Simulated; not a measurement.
**Te2As3: from a trial structure to a relaxed crystal**

Computed with DFT PBE, scalar-relativistic, plane waves, PAW.

The start puts Te2As3 on the A-type sesquioxide structure type (P-3m1, No. 164), with Te in place of La, As in place of O, at a guessed volume.

Input of the last, converged step (default PAW datasets):

```yaml
crystal:
  lattice:
    - [3.7558438034, 0.0, 0.0]
    - [-1.8779219017, 3.2526561464, 0.0]
    - [0.0, 0.0, 11.9631570838]
  atoms:
    - { symbol: Te, position: [0.3333333333, 0.6666666667, 0.1540586062] }
    - { symbol: Te, position: [0.6666666667, 0.3333333333, 0.8459413938] }
    - { symbol: As, position: [0.0, 0.0, 0.0] }
    - { symbol: As, position: [0.3333333333, 0.6666666667, 0.5563504693] }
    - { symbol: As, position: [0.6666666667, 0.3333333333, 0.4436495307] }
basis:
  ecutwfc: 420
kpoints:
  mp_grid: { grid: [12, 12, 4] }
hamiltonian:
  xc: pbe
scf:
  occupations: { method: gaussian, width: 0.1 }
output:
  forces: true
  stress: true
  eigenvalues: true
relax:
  adjacent_minimum: "off"
  f_tol: 0.01
  max_steps: 80
  cell: { stress_tol: 0.05 }
```

Launched as:

```bash
dft run input.yaml --threads 1 --pin off --max-ram 2560MiB --backend cpu --events-out ev --progress --plain --runs-dir out
```

It took 2.5 min on 1 thread of Arm Neoverse V2, on a shared host, peak memory 0.61 GiB.

The program printed at the end:

```
SCF converged after 5 iterations
Free energy (F): -28528.027920 eV
Harris-Foulkes:  -28528.027920 eV  (|F-HF|=5.09e-11)
Internal energy: -28528.020294 eV  (E = F + TS)
E sigma→0 (E₀):  -28528.024107 eV
Entropy (-TS):   -0.007626 eV (-1.525 meV/atom)
Fermi energy:    8.417915 eV
--- Per-component energies (eV) ---
  E_band       = -1315.048516
  E_kinetic    = 665.146431
  E_local      = -8604.175123  (includes V_loc(G=0)·N_el)
  E_nonlocal   = -2633.052252
  E_hartree    = 4880.152270
  E_xc         = -484.619188
  E_vxc        = -443.542467  (∫ρ·V_xc dr)
  E_paw        = -14827.593278  (= ΣΔE_a)
  E_vpaw       = -59.729084  (= ΣTr[D̂ρ^β])
  E_aug_tail   = -0.000342  (compensation charges beyond the density's cutoff)
  E_ewald      = -7523.878813
  E_smearing   = -0.007626  (= −TS)
  E_closure    =  0.000000  (closes the sum)
  Σ components = -28528.027920   (vs F -28528.027920, Δ=0.00e0)
--- Forces (eV/Å), atoms counted from 1 ---
  atom   1  Te     0.00000000     0.00000000     0.00002629
  atom   2  Te     0.00000000     0.00000000    -0.00002629
  atom   3  As     0.00000000     0.00000000     0.00000000
  atom   4  As     0.00000000     0.00000000     0.00102125
  atom   5  As     0.00000000     0.00000000    -0.00102125
  max |Σ_I F_I| component: 1.23e-18 eV/Å
--- Stress (GPa, compression-positive) ---
        0.002794       0.000000       0.000000
        0.000000       0.002794       0.000000
        0.000000       0.000000       0.001383
  P = ⅓ Tr σ = 0.0023 GPa (0.023 kbar)
--- Relaxed structure (6 steps of the walk, 6 accepted, 1 SCFs on fresh bases) ---
  F+E_penalty+E_count = -28528.02791998 eV   max|allowed force component| = 1.021e-3 eV/Å   (the final SCF, on the basis selected at the relaxed cell)
  cell:  # Å, volume = 141.8409 Å³
    - [3.758608, 0.0, 0.0]
    - [-1.879304, 3.255050, 0.000000]
    - [0.0, 0.000000, 11.593564]
  atoms:
    - { symbol: Te, position: [0.333333, 0.666667, 0.159106] }
    - { symbol: Te, position: [0.666667, 0.333333, 0.840894] }
    - { symbol: As, position: [0.000000, 0.000000, 0.000000] }
    - { symbol: As, position: [0.333333, 0.666667, 0.558210] }
    - { symbol: As, position: [0.666667, 0.333333, 0.441790] }
```

Absolute energies hang on the potentials; compare differences alone.

The result has space group P-3m1 (No. 164). Te is coordinated by 3 As at 2.85 Å; around As on Wyckoff site a (1 atom of the primitive cell) lie 6 Te at 2.85 Å; around As on Wyckoff site d (2 atoms of the primitive cell) lie 3 As at 2.56 Å.

Against the elements it lies at 0.06 eV/atom. Formation energies are uncorrected and refer to the elements' standard structures at the same level.

The k mesh leaves about 4 meV/atom of noise in metals. No dispersion correction is applied, so the spacing between layers, chains or molecules is poorly fixed, and with it the volume and density. Spin–orbit coupling is left out.

Symmetry constrained the relaxation, so the result can be a saddle point.